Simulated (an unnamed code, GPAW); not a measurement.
# PbS with GLLB-SC from a Python script

These are simulated results from GPAW 26.7.0, not measurements. The cell was built from a prototype and was relaxed with r2SCAN in plane waves (unnamed code). Not every such cell is a known phase. All runs are without spin polarisation.

It is cubic, Fm-3m (No. 225); conventional cell a = 5.974 Å, 26.66 Å³ an atom. Pb is surrounded by 6 S at 2.99 Å; S is surrounded by 6 Pb at 2.99 Å.

GLLB-SC is a model potential. Its fundamental gap is the Kohn-Sham gap plus a derivative discontinuity, which the script evaluates at the band edges among the listed k points. Its total energy isn't variational and serves nothing here.

Input script:

```python
import json
from ase import Atoms
from gpaw import GPAW, PW, FermiDirac

atoms = Atoms(['Pb', 'S'],
              cell=[[-0.0, 2.987233, 2.987233], [2.987233, 0.0, 2.987233], [2.987233, 2.987233, -0.0]],
              scaled_positions=[[-0.0, 0.0, 0.0], [0.5, 0.5, 0.5]],
              pbc=True)
calc = GPAW(mode=PW(400), xc='GLLBSC', kpts={'size': (6, 6, 6), 'gamma': True},
            occupations=FermiDirac(0.02), maxiter=100, legacy_gpaw=True, txt='gpaw.txt')
atoms.calc = calc
res = {'energy': atoms.get_potential_energy(force_consistent=True)}
res['electrons'] = calc.get_number_of_electrons()
res['k'] = calc.get_ibz_k_points().tolist()
res['levels'] = [calc.get_eigenvalues(kpt=i).tolist() for i in range(len(res['k']))]
points = [[0.0, 0.0, 0.0], [0.5, 0.0, 0.5], [0.625, 0.25, 0.625], [0.375, 0.375, 0.75], [0.5, 0.5, 0.5], [0.5, 0.25, 0.75], [0.0, 0.0, 0.5]]
bands = calc.fixed_density(kpts=points, symmetry='off', nbands=round(res['electrons']) // 2 + 6, convergence={'bands': -2}, txt='bands.txt')
res['points'] = [bands.get_eigenvalues(kpt=i).tolist() for i in range(len(points))]
homo, lumo = bands.get_homo_lumo()
potential = calc.hamiltonian.xc.response.calculate_discontinuity_potential(homo, lumo)
res['discontinuity'] = bands.hamiltonian.xc.response.calculate_discontinuity(potential)
json.dump(res, open('results.json', 'w'))
print('free energy (eV):', round(res['energy'], 5))
```

Command: `python run.py`.

The log gpaw.txt, trimmed of paths, versions and times, then the last line on the terminal. An iter line gives the energy in eV and the logarithms of the changes of orbitals (plane waves alone) and density (c: converged):

```
___ ___ ___ _ _ _
 |   |   |_  | | | |

 | | | | | . | | | |

 |__ |  _|___|_____|  26.7.0
 |___|_|

Input parameters:
  kpts: {gamma: True,
         size: (6, 6, 6)}
  maxiter: 100
  mode: {ecut: 400.0,
         name: pw}
  occupations: {fixmagmom: False,
                name: fermi-dirac,
                width: 0.02}
  xc: GLLBSC

System changes: positions, numbers, cell, pbc, initial_charges, initial_magmoms

Initialize ...

species:
  Pb:
    name:    Lead
    Z:       82.0
    valence: 14
    core:    68
    charge:  0.0  # [|e|]
    compensation charges:
      type: gauss
      rc: 0.38  # [Å]
      lmax: 2
    cutoffs:
      filter: 2.36  # [Å]
      core: 2.43  # [Å]
    projectors
    | kind |    occ | energy [eV] | rcut [Å] |

    |------|--------|-------------|----------|

    |   6s |  2.000 |     -13.011 |    1.259 |

    |   6p |  2.000 |      -4.841 |    1.275 |

    |   5d | 10.000 |     -22.546 |    1.217 |

    |    s |        |      14.200 |    1.259 |

    |    p |        |      22.370 |    1.275 |

    |    d |        |       4.665 |    1.217 |

    Using partial waves for Pb as LCAO basis

  S:
    name:    Sulfur
    Z:       16.0
    valence: 6
    core:    10
    charge:  0.0  # [|e|]
    compensation charges:
      type: gauss
      rc: 0.24  # [Å]
      lmax: 2
    cutoffs:
      filter: 1.77  # [Å]
      core: 1.66  # [Å]
    projectors
    | kind |    occ | energy [eV] | rcut [Å] |

    |------|--------|-------------|----------|

    |   3s |  2.000 |     -20.260 |    0.974 |

    |   3p |  4.000 |     -10.120 |    0.979 |

    |    s |        |       6.952 |    0.974 |

    |    p |        |      17.091 |    0.979 |

    |    d |        |       0.000 |    0.900 |

    Using partial waves for S as LCAO basis

Reference energy: -577966.790379  # eV

Spin-paired calculation

Convergence criteria:
 Maximum [total energy] change in last 3 cyles: 0.0005 eV / valence electron
 Maximum integral of absolute [dens]ity change: 0.0001 electrons / valence electron
 Maximum integral of absolute [eigenst]ate change: 4e-08 eV^2 / valence electron
 Maximum number of scf [iter]ations: 100
 (Square brackets indicate name in SCF output, whereas a 'c' in
 the SCF output indicates the quantity has converged.)

Symmetries present (total): 48

  ( 1  0  0)  ( 1  0  0)  ( 1  0  0)  ( 1  0  0)  ( 1  0 -1)  ( 1  0 -1)
  ( 1  0 -1)  ( 1 -1  0)  ( 0  1  0)  ( 0  0  1)  ( 1  0  0)  ( 1 -1  0)
  ( 1 -1  0)  ( 1  0 -1)  ( 0  0  1)  ( 0  1  0)  ( 1 -1  0)  ( 1  0  0)

  ( 1  0 -1)  ( 1  0 -1)  ( 1 -1  0)  ( 1 -1  0)  ( 1 -1  0)  ( 1 -1  0)
  ( 0  1 -1)  ( 0  0 -1)  ( 1  0  0)  ( 1  0 -1)  ( 0 -1  1)  ( 0 -1  0)
  ( 0  0 -1)  ( 0  1 -1)  ( 1  0 -1)  ( 1  0  0)  ( 0 -1  0)  ( 0 -1  1)

  ( 0  1  0)  ( 0  1  0)  ( 0  1  0)  ( 0  1  0)  ( 0  1 -1)  ( 0  1 -1)
  ( 1  0  0)  ( 0  1 -1)  ( 0  0  1)  (-1  1  0)  ( 1  0 -1)  ( 0  1  0)
  ( 0  0  1)  (-1  1  0)  ( 1  0  0)  ( 0  1 -1)  ( 0  0 -1)  (-1  1  0)

  ( 0  1 -1)  ( 0  1 -1)  ( 0  0  1)  ( 0  0  1)  ( 0  0  1)  ( 0  0  1)
  ( 0  0 -1)  (-1  1  0)  ( 1  0  0)  ( 0  1  0)  ( 0 -1  1)  (-1  0  1)
  ( 1  0 -1)  ( 0  1  0)  ( 0  1  0)  ( 1  0  0)  (-1  0  1)  ( 0 -1  1)
[... 5 lines left out ...]
  ( 0 -1  1)  ( 0 -1  1)  ( 0 -1  0)  ( 0 -1  0)  ( 0 -1  0)  ( 0 -1  0)
  ( 0 -1  0)  (-1  0  1)  ( 1 -1  0)  ( 0  0 -1)  ( 0 -1  1)  (-1  0  0)
  ( 1 -1  0)  ( 0  0  1)  ( 0 -1  1)  (-1  0  0)  ( 1 -1  0)  ( 0  0 -1)

  (-1  1  0)  (-1  1  0)  (-1  1  0)  (-1  1  0)  (-1  0  1)  (-1  0  1)
  ( 0  1  0)  ( 0  1 -1)  (-1  0  1)  (-1  0  0)  ( 0  0  1)  ( 0 -1  1)
  ( 0  1 -1)  ( 0  1  0)  (-1  0  0)  (-1  0  1)  ( 0 -1  1)  ( 0  0  1)

  (-1  0  1)  (-1  0  1)  (-1  0  0)  (-1  0  0)  (-1  0  0)  (-1  0  0)
  (-1  1  0)  (-1  0  0)  ( 0  0 -1)  ( 0 -1  0)  (-1  1  0)  (-1  0  1)
  (-1  0  0)  (-1  1  0)  ( 0 -1  0)  ( 0  0 -1)  (-1  0  1)  (-1  1  0)

216 k-points: 6 x 6 x 6 Monkhorst-Pack grid + [1/12,1/12,1/12]
16 k-points in the irreducible part of the Brillouin zone
       k-points in crystal coordinates                weights
   0:     0.00000000    0.00000000    0.00000000          1/216
   1:     0.16666667    0.16666667    0.00000000          6/216
   2:     0.16666667    0.16666667    0.16666667          8/216
   3:     0.33333333    0.16666667    0.16666667         12/216
   4:     0.33333333    0.33333333   -0.33333333         12/216
   5:     0.33333333    0.33333333    0.00000000          6/216
   6:     0.33333333    0.33333333    0.16666667         24/216
   7:     0.33333333    0.33333333    0.33333333          8/216
   8:     0.50000000    0.33333333   -0.33333333         24/216
   9:     0.50000000    0.33333333   -0.16666667         12/216
          ...
  15:     0.50000000    0.50000000    0.50000000          4/216

Wave functions: Plane wave expansion
  Cutoff energy: 400.000 eV
  Number of coefficients (min, max): 941, 982
  Pulay-stress correction: 0.000000 eV/Ang^3 (de/decut=0.000000)
  Using FFTW library
  ScaLapack parameters: grid=1x1, blocksize=None
  Wavefunction extrapolation:
    Improved wavefunction reuse through dual PAW basis

Occupation numbers: Fermi-Dirac:
  width: 0.0200  # eV

Eigensolver
   Davidson(niter=2)

Densities:
  Coarse grid: 20*20*20 grid
  Fine grid: 40*40*40 grid
  Total Charge: 0.000000

Density mixing:
  Method: separate
  Backend: msr1
  Linear mixing parameter: 0.05
  old densities: 10
  Width of damping distribution: 1.1
  Damping of long wavelength oscillations: 20

Hamiltonian:
  XC and Coulomb potentials evaluated on a 40*40*40 grid
  Using the GLLBSC Exchange-Correlation functional
  External potential:
    NoExternalPotential

XC parameters: GLLBSC functional being used consists of
  -----------------------------------------------------------------------
  | Weight | Module     | Description                                   |

  -----------------------------------------------------------------------
  |  1.000 | SCREENING  | GGA_X_PBE_SOL with 2 nearest neighbor stencil |

  |  1.000 | RESPONSE   | eps=0.0500 eV                                 |

  |  1.000 | XC         | GGA_C_PBE_SOL with 2 nearest neighbor stencil |

  -----------------------------------------------------------------------

Total number of cores used: 1

Number of atoms: 2
Number of atomic orbitals: 13
Number of bands in calculation: 13
Number of valence electrons: 20
Bands to converge: occupied

... initialized

Initializing position-dependent things.

Density initialized from atomic densities
Creating initial wave functions:
  13 bands from LCAO basis set
Positions:
   0 Pb     0.000000    0.000000    0.000000    ( 0.0000,  0.0000,  0.0000)
   1 S      2.987233    2.987233    2.987233    ( 0.0000,  0.0000,  0.0000)

Unit cell:
           periodic     x           y           z      points  spacing
  1. axis:    yes   -0.000000    2.987233    2.987233    20     0.1725
  2. axis:    yes    2.987233    0.000000    2.987233    20     0.1725
  3. axis:    yes    2.987233    2.987233   -0.000000    20     0.1725

  Lengths:   4.224585   4.224585   4.224585
  Angles:   60.000000  60.000000  60.000000

Effective grid spacing dv^(1/3) = 0.1882

iter:   1   -11.304487
iter:   2   -10.771955   -0.69  -1.07
iter:   3    -9.826979   -1.57  -1.11
iter:   4    -9.632915   -2.01  -1.50
iter:   5    -9.760542   -1.84  -1.61
iter:   6    -9.526123   -2.48  -1.62
iter:   7    -9.515978   -3.46  -2.34
iter:   8    -9.515132   -3.84  -2.20
iter:   9    -9.510993c  -4.48  -2.53
iter:  10    -9.514724c  -3.81  -2.60
iter:  11    -9.514698c  -5.29  -3.62
iter:  12    -9.511175c  -6.18  -3.63
iter:  13    -9.512941c  -6.99  -3.72
iter:  14    -9.513293c  -7.60c -5.09c

Converged after 14 iterations.

Energy contributions relative to reference atoms: (reference = -577966.790379)

Kinetic:        +44.704708
Potential:      -42.734256
External:        +0.000000
XC:             -11.553603
Entropy (-ST):   -0.000000
Local:           +0.069857
SIC:             +0.000000
--------------------------
Free energy:     -9.513293
Extrapolated:    -9.513293

GLLBSC response reference energy: 5.24767 eV (from HOMO)

Showing only first 2 kpts
 Kpt  Band  Eigenvalues  Occupancy
  0     8      3.11877    2.00000
  0     9      3.11877    2.00000
  0    10     10.75239    0.00000
  0    11     10.75240    0.00000

  1     8      2.81552    2.00000
  1     9      4.13967    2.00000
  1    10      7.97440    0.00000
  1    11     10.34477    0.00000

Fermi level: 5.66241

Gap: 0.807 eV
Transition (v -> c):
  (s=0, k=15, n=9, [0.50, 0.50, 0.50]) -> (s=0, k=15, n=10, [0.50, 0.50, 0.50])
No difference between direct/indirect transitions

free energy (eV): -9.51329
```

The gap in the log is over the mesh alone; results.json adds the listed points. GLLB-SC gives a gap of 1.16 eV (0.807 eV Kohn-Sham over the listed points plus 0.348 eV discontinuity). On the same cell, plane-wave PBE (unnamed code, 8×8×8 k points and the special points) gives a gap of 0.43 eV and r2SCAN a gap of 0.69 eV; on shared hosts these took about 1.5 and 4.1 core-seconds on the 2-atom cell. Spin-orbit coupling, left out in all these runs, can cut or reorder the gap by tenths of an eV, up to about 1 eV with Pb or Bi.

Spin-orbit coupling is left out; in compounds of Pb, Bi, Tl or Hg it can lower a gap by up to about 1 eV, split its edges or invert the bands.
